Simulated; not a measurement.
**Where Ga_Al puts its levels in the gap of AlN (P6_3mc)**

Wanted: the transition levels of a substitutional impurity in AlN (P6_3mc), from a cell of 72 host atoms with 1 Al taken out and 1 Ga put in.

Main program and level: unnamed code; place-levels on r2SCAN runs: charge-transition levels and formation energies with image-charge correction and potential alignment at the atomic sites; PAW set soft_1.

## Step 1: Set-up

The cell holds 72 atoms: 35 Al, 36 N and 1 Ga. Cell: a = 9.320 Å, b = 9.320 Å, c = 9.956 Å, α = 90.0°, β = 90.0°, γ = 120.0°. It derives from AlN (space group P6_3mc). Nearest the centre at fractional (0.444, 0.556, 0.500): Ga34 at 0.00 Å, N11 at 1.89 Å, N43 at 1.89 Å, N35 at 1.89 Å, N40 at 1.90 Å, Al9 at 3.07 Å, Al13 at 3.07 Å, Al41 at 3.07 Å.

Structure file:

```xyz
72
Lattice="9.3196 0.0000 0.0000 -4.6598 8.0710 0.0000 0.0000 0.0000 9.9565" Properties=species:S:1:pos:R:3 pbc="T T T"
Al    1.5533    0.8968    2.4852
Al    0.0000    1.7936    4.9743
N     1.5533    0.8968    4.3848
N     0.0000    1.7936    1.8957
Al    1.5533    0.8968    7.4634
Al    0.0000    1.7936    9.9525
N     1.5533    0.8968    9.3631
N     0.0000    1.7936    6.8739
Al    0.0000    3.5871    2.4852
Al   -1.5533    4.4839    4.9743
N     0.0000    3.5871    4.3848
N    -1.5533    4.4839    1.8957
Al    0.0000    3.5871    7.4634
Al   -1.5533    4.4839    9.9525
N     0.0000    3.5871    9.3631
N    -1.5533    4.4839    6.8739
Al   -1.5533    6.2774    2.4852
Al   -3.1065    7.1742    4.9743
N    -1.5533    6.2774    4.3848
N    -3.1065    7.1742    1.8957
Al   -1.5533    6.2774    7.4634
Al   -3.1065    7.1742    9.9525
N    -1.5533    6.2774    9.3631
N    -3.1065    7.1742    6.8739
Al    4.6598    0.8968    2.4852
Al    3.1065    1.7936    4.9743
N     4.6598    0.8968    4.3848
N     3.1065    1.7936    1.8957
Al    4.6598    0.8968    7.4634
Al    3.1065    1.7936    9.9525
N     4.6598    0.8968    9.3631
N     3.1065    1.7936    6.8739
Al    3.1065    3.5871    2.4852
Ga    1.5533    4.4839    4.9743
N     3.1065    3.5871    4.3848
N     1.5533    4.4839    1.8957
Al    3.1065    3.5871    7.4634
Al    1.5533    4.4839    9.9525
N     3.1065    3.5871    9.3631
N     1.5533    4.4839    6.8739
Al    1.5533    6.2774    2.4852
Al    0.0000    7.1742    4.9743
N     1.5533    6.2774    4.3848
N     0.0000    7.1742    1.8957
Al    1.5533    6.2774    7.4634
Al    0.0000    7.1742    9.9525
N     1.5533    6.2774    9.3631
N     0.0000    7.1742    6.8739
Al    7.7663    0.8968    2.4852
Al    6.2130    1.7936    4.9743
N     7.7663    0.8968    4.3848
N     6.2130    1.7936    1.8957
Al    7.7663    0.8968    7.4634
Al    6.2130    1.7936    9.9525
N     7.7663    0.8968    9.3631
N     6.2130    1.7936    6.8739
Al    6.2130    3.5871    2.4852
Al    4.6598    4.4839    4.9743
N     6.2130    3.5871    4.3848
N     4.6598    4.4839    1.8957
Al    6.2130    3.5871    7.4634
Al    4.6598    4.4839    9.9525
N     6.2130    3.5871    9.3631
N     4.6598    4.4839    6.8739
Al    4.6598    6.2774    2.4852
Al    3.1065    7.1742    4.9743
N     4.6598    6.2774    4.3848
N     3.1065    7.1742    1.8957
Al    4.6598    6.2774    7.4634
Al    3.1065    7.1742    9.9525
N     4.6598    6.2774    9.3631
N     3.1065    7.1742    6.8739
```

Known beforehand: the electronic dielectric constant, (4.49, 4.49, 4.72), and the static one, (8.15, 8.15, 9.65), computed on the host (DFPT, PBEsol, on the r2SCAN cell), and a cell off the functional's own equilibrium shifts the ionic part.

The cell's shortest repeat is 9.3 Å.

## Step 2: The runs of each charge state

Levels follow from differences of total energies between charge states, each relaxed by itself.

Random displacements of about 0.05 Å break the site symmetry at the start, so that the relaxation can reach a distorted minimum if there is one. Forces are taken at one point at (¼, ¼, ¼). The cell holds 1 electron more than the neutral one, with a uniform background that keeps it neutral on the whole. The electron count is odd, so at least one spin is unpaired; this run locks the moment at 1 μB.

The sampling was tested on the host first: at the k-points planned (1x1x1 shifted 0.25 0.25 0.25) its energy lies -0.014 eV an atom from the dense-mesh value, under the bound of 0.02 eV set for this test; that bounds the host's error, not the defect's.

One of the inputs; charge, spin and start change from state to state.

qm1_M1.relax/input.yaml

```yaml
crystal:
  lattice:
    - [9.31956554, 9.0e-08, 0.0]
    - [-4.65978284, 8.07098046, 0.0]
    - [0.0, 0.0, 9.95647772]
  atoms:
    - { symbol: Al, position: [0.22222222, 0.11111111, 0.24960167] }
    - { symbol: Al, position: [0.11111111, 0.22222222, 0.49960167] }
    - { symbol: "N", position: [0.22222222, 0.11111111, 0.44039833] }
    - { symbol: "N", position: [0.11111111, 0.22222222, 0.19039833] }
    - { symbol: Al, position: [0.22222222, 0.11111111, 0.74960167] }
    - { symbol: Al, position: [0.11111111, 0.22222222, 0.99960167] }
    - { symbol: "N", position: [0.22222222, 0.11111111, 0.94039833] }
    - { symbol: "N", position: [0.11111111, 0.22222222, 0.69039833] }
    - { symbol: Al, position: [0.22222222, 0.44444444, 0.24960167] }
    - { symbol: Al, position: [0.11111111, 0.55555556, 0.49960167] }
    - { symbol: "N", position: [0.22222222, 0.44444444, 0.44039833] }
    - { symbol: "N", position: [0.11111111, 0.55555556, 0.19039833] }
    - { symbol: Al, position: [0.22222222, 0.44444444, 0.74960167] }
    - { symbol: Al, position: [0.11111111, 0.55555556, 0.99960167] }
    - { symbol: "N", position: [0.22222222, 0.44444444, 0.94039833] }
    - { symbol: "N", position: [0.11111111, 0.55555556, 0.69039833] }
    - { symbol: Al, position: [0.22222222, 0.77777778, 0.24960167] }
    - { symbol: Al, position: [0.11111111, 0.88888889, 0.49960167] }
    - { symbol: "N", position: [0.22222222, 0.77777778, 0.44039833] }
    - { symbol: "N", position: [0.11111111, 0.88888889, 0.19039833] }
    - { symbol: Al, position: [0.22222222, 0.77777778, 0.74960167] }
    - { symbol: Al, position: [0.11111111, 0.88888889, 0.99960167] }
    - { symbol: "N", position: [0.22222222, 0.77777778, 0.94039833] }
    - { symbol: "N", position: [0.11111111, 0.88888889, 0.69039833] }
    - { symbol: Al, position: [0.55555556, 0.11111111, 0.24960167] }
    - { symbol: Al, position: [0.44444444, 0.22222222, 0.49960167] }
    - { symbol: "N", position: [0.55555556, 0.11111111, 0.44039833] }
    - { symbol: "N", position: [0.44444444, 0.22222222, 0.19039833] }
    - { symbol: Al, position: [0.55555556, 0.11111111, 0.74960167] }
    - { symbol: Al, position: [0.44444444, 0.22222222, 0.99960167] }
    - { symbol: "N", position: [0.55555556, 0.11111111, 0.94039833] }
    - { symbol: "N", position: [0.44444444, 0.22222222, 0.69039833] }
    - { symbol: Al, position: [0.55555556, 0.44444444, 0.24960167] }
    - { symbol: Ga, position: [0.44444444, 0.55555556, 0.49960167] }
    - { symbol: "N", position: [0.55555556, 0.44444444, 0.44039833] }
    - { symbol: "N", position: [0.44444444, 0.55555556, 0.19039833] }
    - { symbol: Al, position: [0.55555556, 0.44444444, 0.74960167] }
    - { symbol: Al, position: [0.44444444, 0.55555556, 0.99960167] }
    - { symbol: "N", position: [0.55555556, 0.44444444, 0.94039833] }
    - { symbol: "N", position: [0.44444444, 0.55555556, 0.69039833] }
    - { symbol: Al, position: [0.55555556, 0.77777778, 0.24960167] }
    - { symbol: Al, position: [0.44444444, 0.88888889, 0.49960167] }
    - { symbol: "N", position: [0.55555556, 0.77777778, 0.44039833] }
    - { symbol: "N", position: [0.44444444, 0.88888889, 0.19039833] }
    - { symbol: Al, position: [0.55555556, 0.77777778, 0.74960167] }
    - { symbol: Al, position: [0.44444444, 0.88888889, 0.99960167] }
    - { symbol: "N", position: [0.55555556, 0.77777778, 0.94039833] }
    - { symbol: "N", position: [0.44444444, 0.88888889, 0.69039833] }
    - { symbol: Al, position: [0.88888889, 0.11111111, 0.24960167] }
    - { symbol: Al, position: [0.77777778, 0.22222222, 0.49960167] }
    - { symbol: "N", position: [0.88888889, 0.11111111, 0.44039833] }
    - { symbol: "N", position: [0.77777778, 0.22222222, 0.19039833] }
    - { symbol: Al, position: [0.88888889, 0.11111111, 0.74960167] }
    - { symbol: Al, position: [0.77777778, 0.22222222, 0.99960167] }
    - { symbol: "N", position: [0.88888889, 0.11111111, 0.94039833] }
    - { symbol: "N", position: [0.77777778, 0.22222222, 0.69039833] }
    - { symbol: Al, position: [0.88888889, 0.44444444, 0.24960167] }
    - { symbol: Al, position: [0.77777778, 0.55555556, 0.49960167] }
    - { symbol: "N", position: [0.88888889, 0.44444444, 0.44039833] }
    - { symbol: "N", position: [0.77777778, 0.55555556, 0.19039833] }
    - { symbol: Al, position: [0.88888889, 0.44444444, 0.74960167] }
    - { symbol: Al, position: [0.77777778, 0.55555556, 0.99960167] }
    - { symbol: "N", position: [0.88888889, 0.44444444, 0.94039833] }
    - { symbol: "N", position: [0.77777778, 0.55555556, 0.69039833] }
    - { symbol: Al, position: [0.88888889, 0.77777778, 0.24960167] }
    - { symbol: Al, position: [0.77777778, 0.88888889, 0.49960167] }
    - { symbol: "N", position: [0.88888889, 0.77777778, 0.44039833] }
    - { symbol: "N", position: [0.77777778, 0.88888889, 0.19039833] }
    - { symbol: Al, position: [0.88888889, 0.77777778, 0.74960167] }
    - { symbol: Al, position: [0.77777778, 0.88888889, 0.99960167] }
    - { symbol: "N", position: [0.88888889, 0.77777778, 0.94039833] }
    - { symbol: "N", position: [0.77777778, 0.88888889, 0.69039833] }
  host:
    repeats: [3, 3, 2]
    atoms:
      - { symbol: Al, position: [0.66666667, 0.33333333, 0.49920333] }
      - { symbol: Al, position: [0.33333333, 0.66666667, 0.99920333] }
      - { symbol: "N", position: [0.66666667, 0.33333333, 0.88079667] }
      - { symbol: "N", position: [0.33333333, 0.66666667, 0.38079667] }
total_charge: -1
basis:
  ecutwfc: 500
  xc_grid: 2
hamiltonian:
  xc: r2scan
  pseudopotentials: { kind: paw, paw: { folder: soft_1 } }
kpoints:
  mp_grid: { grid: [1, 1, 1], shift: [0.25, 0.25, 0.25] }
magnetization:
  spin_polarized: true
  initial_magnetization: 1
  spin_locking: { lock_magnetization: hard }
scf:
  occupations: { method: fixed }
  max_iter: 100
output:
  forces: true
  charged_corrections:
    epsilon: [4.49, 4.49, 4.72]
    static_epsilon: [8.15, 8.15, 9.65]
    defect_position: [0.444444, 0.555556, 0.499602]
relax:
  f_tol: 0.02
  max_steps: 80
  random_displacement: { amplitude: 0.05, seed: 365 }
checkpoint:
  write: "../qm1_M1.relax.run"
  compress: false
  write_wavefunctions: true
  write_every: 100000
```

The run is started by

```
> dft run input.yaml --threads 4 --pin off --max-ram 7536MiB --backend cpu --events-out ev --progress --plain --runs-dir out
```

Defect states can disperse in a cell of this size, so the energy is taken again at a 2×2×2 shifted mesh, on the relaxed structure.

The run of this state that the levels use, under r2SCAN:

qm1_M1.point/input.yaml

```yaml
crystal:
  checkpoint: "../qm1_M1.relax.run"
  host: checkpoint
total_charge: -1
basis:
  ecutwfc: 500
  xc_grid: 2
hamiltonian:
  xc: r2scan
  pseudopotentials: { kind: paw, paw: { folder: soft_1 } }
kpoints:
  mp_grid: { grid: [2, 2, 2], shift: [0.5, 0.5, 0.5] }
magnetization:
  spin_polarized: true
  initial_magnetization: 1
  spin_locking: { lock_magnetization: hard }
scf:
  occupations: { method: fermi_dirac, width: 0.01 }
  max_iter: 100
output:
  forces: true
  eigenvalues: true
  charged_corrections:
    epsilon: [4.49, 4.49, 4.72]
    static_epsilon: [8.15, 8.15, 9.65]
    defect_position: [0.444444, 0.555556, 0.499602]
  eigenstates: { localisation: true }
  populations: true
  efg: {}
  band_densities: [{ bands: [v1, v1] }, { bands: [c1, c1] }]
  write_density: true
  write_potential: true
  volumetric_format: npy
checkpoint:
  read: "../qm1_M1.relax.run"
  write: "../qm1_M1.point.run"
  compress: false
  write_wavefunctions: false
  write_every: 100000
```

Relaxations under r2SCAN at one point at (¼, ¼, ¼); times on 4 threads of Arm Neoverse V1, shared host:

```tsv
charge	moment (μB)	occupations	outcome	steps	largest displacement against the far atoms (Å)	time
−1	1	fixed	converged	6	0.15	3.5 min
0	0	fixed	converged	5	0.06	76 s
+1	1	fixed	converged	5	0.06	3 min
```

Single points under r2SCAN at a 2×2×2 shifted mesh; times on 4 threads of Arm Neoverse V1, shared host:

```tsv
charge	moment (μB)	occupations	outcome	time
−1	1	fermi-dirac	converged	3.8 min
0	0	fermi-dirac	converged	82 s
+1	1	fermi-dirac	converged	3.4 min
```

Distances (Å) from Ga34 to the nearest atoms after relaxation with r2SCAN:

```tsv
charge	moment (μB)	1.	2.	3.	4.	5.	6.
−1	1	N 1.94	N 1.94	N 1.94	N 1.95	Al 3.06	Al 3.06
0	0	N 1.94	N 1.94	N 1.94	N 1.95	Al 3.08	Al 3.08
+1	1	N 1.93	N 1.93	N 1.93	N 1.96	N 3.07	Al 3.08
```

[end of part 1 of 2]

[Logs are printed without paths, hosts, clocks, repeated set-up lines and the standing remarks that a program may print on its own settings, such as how far it seeks lower states.]

[Hosts, paths, dates, database ids (printed as entryN), source tags and the programs' standing remarks are cut or masked in the printed files.]

[Where a table of states has a column of steps, it counts the stored structures, which are thinned; the runs took as many ionic steps or more.]

[A defect's name tells the site on which it was built; relaxed atoms can leave that site.]

[For some hosts the program warned that the k-mesh of the response run may be too coarse for force constants and the static dielectric constant; such warnings are not shown here.]
